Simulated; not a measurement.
## Structure search for Al2MoN3

Level of theory: DFT PBE, scalar-relativistic, plane waves, PAW. All cells share a 420 eV cutoff and Γ-centred k meshes spaced at most about 0.3 Å⁻¹ (about 0.25 or finer for metals, 2π included). Spin is collinear in cells that carry moments; the others ran without spin or lost their moments.

The zero of energy is the elements' standard structures at the same level (N₂ as a molecule); no fitted shifts are applied.

All energies are static (0 K, no zero-point motion). Only the structures computed here compete, so a lower one can exist. Another magnetic order may lie lower.

Invented guesses were relaxed alike, and ends that match in structure, energy and magnetic state were merged. ΔE counts from the first row. Coordination counts N atoms around Al and Mo (those within 1.25 times the shortest such distance or 1.15 times the sum of covalent radii; the shortest distance is added where it is long for a bond). The ends were matched against large subsets of the Crystallography Open Database and the Materials Project, so a missing match doesn't prove that a structure is unreported.

```
#           reached from  type and space group  atoms  Å³/atom            coordination  ΔE (meV/atom)  gap on mesh (eV)                                        moments  in databases
1   Tb2AlFe3 type (R-3m)        R-3m (No. 166)      6     11.5              Al 3, Mo 6              0              0.00                                           none      no match
2  LuB2Rh3 type (P6/mmm)      P6/mmm (No. 191)      6     10.3  Al 6, Mo 12 from 2.9 Å            484              0.00                               parallel, 1.2 μB      no match
3            random cell      P6/mmm (No. 191)      6     16.3  Al 3, Mo 12 from 3.4 Å           1085              0.00  opposed, unequal moments (Mo +3.1, N -0.4 μB)      no match
```

The lowest: Space group R-3m (No. 166), trigonal, a = 5.584 Å, c = 7.644 Å. Around Al lie 3 N at 2.05 Å and 1 Mo at 2.54 Å; Mo has 6 N at 2.05 Å and 2 Al at 2.54 Å; N is surrounded by 2 Al at 2.05 Å and 2 Mo at 2.05 Å. Its energy over the elements is −0.07 eV/atom. A negative formation energy is needed for stability but isn't enough: competing phases decide. An observed structure of this formula, if there is one, may be missing.

```
CELL_PARAMETERS angstrom
2.79181 1.61185 2.54784
-2.79181 1.61185 2.54784
0.00000 -3.22370 2.54784
ATOMIC_POSITIONS crystal
Al 0.66807 0.66807 0.66807
Al 0.33193 0.33193 0.33193
Mo 0.00000 0.00000 0.00000
N 0.00000 0.50000 0.00000
N 0.50000 0.00000 0.00000
N 0.00000 0.00000 0.50000
```

The second: Space group P6/mmm (No. 191), hexagonal, a = 5.201 Å, c = 2.638 Å. Al is surrounded by 6 N at 2.00 Å, 2 Al at 2.64 Å, 3 Mo at 3.00 Å and 3 Al at 3.00 Å; Mo is surrounded by 2 Mo at 2.64 Å, 12 N at 2.92 Å and 6 Al at 3.00 Å; N has 4 Al at 2.00 Å, 6 N at 2.60–2.64 Å and 4 Mo at 2.92 Å. Counting N atoms around Al and Mo, the first has Al 3, Mo 6 and the second has Al 6, Mo 12 from 2.9 Å. Cells relaxed within their symmetry can be saddle points.

```
CELL_PARAMETERS angstrom
5.20125 0.00000 0.00000
-2.60063 4.50442 0.00000
0.00000 0.00000 2.63823
ATOMIC_POSITIONS crystal
Al 0.33333 0.66667 0.50000
Al 0.66667 0.33333 0.50000
Mo 0.00000 0.00000 0.50000
N 0.50000 0.50000 0.00000
N 0.50000 0.00000 0.00000
N 0.00000 0.50000 0.00000
```

Some structure types and database cells were kept out of the candidates from the start, so a known form may be missing.
